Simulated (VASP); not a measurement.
# GaN: convergence, effective masses

GaN, F-43m (no. 216), 2 atoms in the cell. PBEsol, effective masses by finite differences; PAW potentials Ga_d, N (PBE set). VASP 6.6.1.

Wanted: masses at the band edges within 5 %; gap between the edges within 0.01 eV.

POSCAR:
```
GaN
1.0
    0.0000000000      2.2535006075      2.2535006075
    2.2535006075      0.0000000000      2.2535006075
    2.2535006075      2.2535006075      0.0000000000
Ga N
1 1
Direct
    0.0000000000      0.0000000000      0.0000000000
    0.2500000000      0.2500000000      0.2500000000
```

The series start from Step in k (1/Å): 0.02; Cutoff ENCUT (eV): 500; k mesh: 8 × 8 × 8; SCF threshold EDIFF (eV): 1e-8. Each series keeps the choices made before it, and each single choice may use up half of a tolerance. Times cover all steps of a run.

## Step in k (1/Å)

| Step in k (1/Å) | Masses at the band edges, largest deviation | Gap between the edges (eV) | Time (s) |
|---|---|---|---|
| 0.1 | 13 % | 1.683 | 43 |
| 0.05 | 3.5 % | 1.683 | 43 |
| 0.02 | 0.51 % | 1.683 | 43 |
| 0.008 (reference) | 0 % | 1.683 | 43 |

## Cutoff ENCUT (eV)

| Cutoff ENCUT (eV) | Masses at the band edges, largest deviation | Gap between the edges (eV) | Time (s) |
|---|---|---|---|
| 300 | – | 1.578 | 32 |
| 400 | 0.85 % | 1.671 | 41 |
| 500 | 0.058 % | 1.683 | 43 |
| 700 (reference) | 0 % | 1.684 | 92 |

## k mesh

| k mesh | Masses at the band edges, largest deviation | Gap between the edges (eV) | Time (s) |
|---|---|---|---|
| 4 × 4 × 4 | 1.6 % | 1.661 | 36 |
| 6 × 6 × 6 | 0.19 % | 1.681 | 39 |
| 8 × 8 × 8 | 0.063 % | 1.683 | 43 |
| 11 × 11 × 11 (reference) | 0 % | 1.683 | 49 |

## SCF threshold EDIFF (eV)

| SCF threshold EDIFF (eV) | Masses at the band edges, largest deviation | Gap between the edges (eV) | Time (s) |
|---|---|---|---|
| 0.0001 | 0 % | 1.681 | 29 |
| 1e-6 | 0 % | 1.681 | 33 |
| 1e-8 (reference) | 0 % | 1.681 | 39 |

## Question

The rows run from the loosest to the tightest. For each series: choose the loosest value from which every tighter one stays within half of the tolerance.

## Answer

- Step in k (1/Å): 0.02
- Cutoff ENCUT (eV): 500
- k mesh: 6 × 6 × 6
- SCF threshold EDIFF (eV): 0.0001

## All choices together

| Input | Masses at the band edges, largest deviation | Gap between the edges (eV) | Time (s) |
|---|---|---|---|
| program defaults, k points 0.5 per Å apart (naive) | 21 % | 1.666 | 12 |
| chosen settings | 0.38 % | 1.681 | 29 |
| reference settings throughout | 0 % | 1.684 | 106 |

The tolerance is met.

## The input

INCAR.step1:
```
PREC = Accurate ; ENCUT = 500
EDIFF = 1E-4 ; ISMEAR = 0
SIGMA = 0.02 ; LASPH = True
LREAL = False ; ALGO = Normal
NELM = 120 ; LWAVE = True
LCHARG = False ; NBANDS = 16
KPAR = 2 ; GGA = PS
```

INCAR.step2, as INCAR.step1 but for:
```
+ ISTART = 1
+ LORBIT = 10
```

INCAR.step3, as INCAR.step2 but for:
```
- LWAVE = True
+ LWAVE = False
```

KPOINTS:
```
Automatic mesh
0
Gamma
  6 6 6
  0 0 0
```

KPOINTS_OPT.step1:
```
path GXWKGLUWLK,UX
16
line-mode
reciprocal
 0.0000000000  0.0000000000  0.0000000000  G
 0.5000000000  0.0000000000  0.5000000000  X

 0.5000000000  0.0000000000  0.5000000000  X
 0.5000000000  0.2500000000  0.7500000000  W

 0.5000000000  0.2500000000  0.7500000000  W
 0.3750000000  0.3750000000  0.7500000000  K

 0.3750000000  0.3750000000  0.7500000000  K
 0.0000000000  0.0000000000  0.0000000000  G

 0.0000000000  0.0000000000  0.0000000000  G
[... 6 lines left out ...]
 0.5000000000  0.2500000000  0.7500000000  W

 0.5000000000  0.2500000000  0.7500000000  W
 0.5000000000  0.5000000000  0.5000000000  L

 0.5000000000  0.5000000000  0.5000000000  L
 0.3750000000  0.3750000000  0.7500000000  K

 0.6250000000  0.2500000000  0.6250000000  U
 0.5000000000  0.0000000000  0.5000000000  X
```

KPOINTS_OPT.step2:
```
band edges and their surroundings
46
Reciprocal
  0.0000000000   0.0000000000   0.0000000000 1
  0.0000000000   0.0107596728   0.0107596728 1
 -0.0000000000  -0.0107596728  -0.0107596728 1
  0.0107596728   0.0000000000   0.0107596728 1
 -0.0107596728   0.0000000000  -0.0107596728 1
  0.0107596728   0.0107596728   0.0000000000 1
 -0.0107596728  -0.0107596728   0.0000000000 1
  0.0107596728   0.0107596728   0.0215193457 1
 -0.0107596728   0.0107596728   0.0000000000 1
[... 30 lines left out ...]
  0.0000000000  -0.0107596728   0.0107596728 1
 -0.0000000000   0.0107596728  -0.0107596728 1
 -0.0215193457  -0.0107596728  -0.0107596728 1
  0.0076082376   0.0076082376   0.0152164752 1
 -0.0076082376  -0.0076082376  -0.0152164752 1
  0.0124242000   0.0124242000   0.0124242000 1
 -0.0124242000  -0.0124242000  -0.0124242000 1
```

KPOINTS_OPT.step3:
```
band edges and their surroundings
46
Reciprocal
  0.0000000000   0.0000000000   0.0000000000 1
  0.0000000000   0.0071731152   0.0071731152 1
 -0.0000000000  -0.0071731152  -0.0071731152 1
  0.0071731152   0.0000000000   0.0071731152 1
 -0.0071731152   0.0000000000  -0.0071731152 1
  0.0071731152   0.0071731152   0.0000000000 1
 -0.0071731152  -0.0071731152   0.0000000000 1
  0.0071731152   0.0071731152   0.0143462304 1
 -0.0071731152   0.0071731152  -0.0000000000 1
[... 30 lines left out ...]
 -0.0000000000  -0.0071731152   0.0071731152 1
  0.0000000000   0.0071731152  -0.0071731152 1
 -0.0143462304  -0.0071731152  -0.0071731152 1
  0.0050721584   0.0050721584   0.0101443168 1
 -0.0050721584  -0.0050721584  -0.0101443168 1
  0.0082828000   0.0082828000   0.0082828000 1
 -0.0082828000  -0.0082828000  -0.0082828000 1
```

Commands (each step's output is kept before the next begins):
```
cat potpaw_PBE.64/Ga_d/POTCAR potpaw_PBE.64/N/POTCAR > POTCAR
cp INCAR.step1 INCAR
cp KPOINTS_OPT.step1 KPOINTS_OPT
mpirun -np 2 vasp_std > vasp.out
cp INCAR.step2 INCAR
cp KPOINTS_OPT.step2 KPOINTS_OPT
mpirun -np 2 vasp_std > vasp.out
cp INCAR.step3 INCAR
cp KPOINTS_OPT.step3 KPOINTS_OPT
mpirun -np 2 vasp_std > vasp.out
```

Limits: very small steps in k measure the noise of the levels more than their curvature; spin-orbit coupling is left out, which splits the bands that meet at the valence top and changes their masses.

The chosen input took VASP 6.6.1 29 s on 2 cores (Intel Xeon Platinum 8259CL @ 2.50GHz (Skylake/Cascade Lake)), a shared host.

## An input that fails: step far under the noise of the levels

It runs to its end, but against the unchanged starting input it is off by 31 % in the masses at the band edges, 0.000 eV in the gap between the edges.

Step in k (1/Å): 0.02 becomes 0.0005.

Changes against the starting input:
```
(step 3)
- EDIFF = 1e-08
+ EDIFF = 0.0001
```
